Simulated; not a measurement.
An input and the part of its output that reports the observables at the nuclei.

The cell is a structure deposited in the COD, relaxed with PBE at fixed cell and then changed (z compressed by 3 %, ions relaxed).

```yaml
crystal:
  lattice:
    - [5.779, 0.0, 0.0]
    - [0.0, 6.197, 0.0]
    - [0.0, 0.0, 2.82658]
  atoms:
    - { symbol: Ge, position: [0.1657019076, 0.6280627446, 0.0] }
    - { symbol: Ge, position: [0.8342980924, 0.3719372554, 0.0] }
    - { symbol: Ge, position: [0.3342980924, 0.1280627446, 0.5] }
    - { symbol: Ge, position: [0.6657019076, 0.8719372554, 0.5] }
    - { symbol: Pt, position: [0.0, 0.0, 0.0] }
    - { symbol: Pt, position: [0.5, 0.5, 0.5] }
kpoints:
  mp_grid: { grid: [8, 8, 16] }
scf:
  occupations: { method: fermi_dirac, width: 0.05 }
hamiltonian:
  xc: pbe
  pseudopotentials: { kind: paw }
output:
  forces: true
  stress: true
  populations: true
  efg: { quadrupole_moments_barn: { Ge: -0.196 }, contact_densities: true }
  write_density: true
  write_potential: true
  elf: true
  volumetric_format: npy
relax:
  f_tol: 0.02
  max_steps: 60
```

```sh
dft run input.yaml --threads 1 --pin off --max-ram 3072MiB --backend cpu --events-out ev --progress --plain --runs-dir out
```

The run relaxes the ions first, and the block belongs to the relaxed positions.

Of the output, the block on the nuclei alone is shown; the set-up, the SCF iterations, energies, forces and stress are cut.

```
--- PAW observables at the nuclei: V_zz in 10²¹ V/m², potentials from the cell's mean, atoms counted from 1 ---
  atom   1  Ge V_zz =    +9.754390   η = 0.4615   by run symmetry: allowed   C_q = -46.2286 MHz
            electrostatic potential = -4329.855835 V   contact ρ = 210260.944328 e/Å³
  atom   2  Ge V_zz =    +9.754390   η = 0.4615   by run symmetry: allowed   C_q = -46.2286 MHz
            electrostatic potential = -4329.855835 V   contact ρ = 210260.944328 e/Å³
  atom   3  Ge V_zz =    +9.754390   η = 0.4615   by run symmetry: allowed   C_q = -46.2286 MHz
            electrostatic potential = -4329.855835 V   contact ρ = 210260.944328 e/Å³
  atom   4  Ge V_zz =    +9.754390   η = 0.4615   by run symmetry: allowed   C_q = -46.2286 MHz
            electrostatic potential = -4329.855835 V   contact ρ = 210260.944328 e/Å³
  atom   5  Pt V_zz =   +11.803750   η = 0.6900   by run symmetry: allowed
            electrostatic potential = -16117.948604 V   contact ρ = 12084562.697368 e/Å³
  atom   6  Pt V_zz =   +11.803750   η = 0.6900   by run symmetry: allowed
            electrostatic potential = -16117.948604 V   contact ρ = 12084562.697368 e/Å³
```

The relaxation (3 steps) took 52 s of wall time (52 s of CPU time) and 1.3 GiB at its peak, on 1 thread of AMD EPYC 9R45 (Zen 5) (x86_64; 16 cores open to the job, memory cap 3.0 GiB, no GPU), a shared host with a load of 0.2 a core.

The run finds no gap above 0.1 eV (a metal, or nearly one), so the gradients can move by 10 % or more with the k-mesh. Spin–orbit coupling is left out, which by the program's warning shifts gradients at and beside heavy atoms such as Pt by some per cent, and by up to a factor of two. At this changed cell the PBE pressure is 10 GPa.
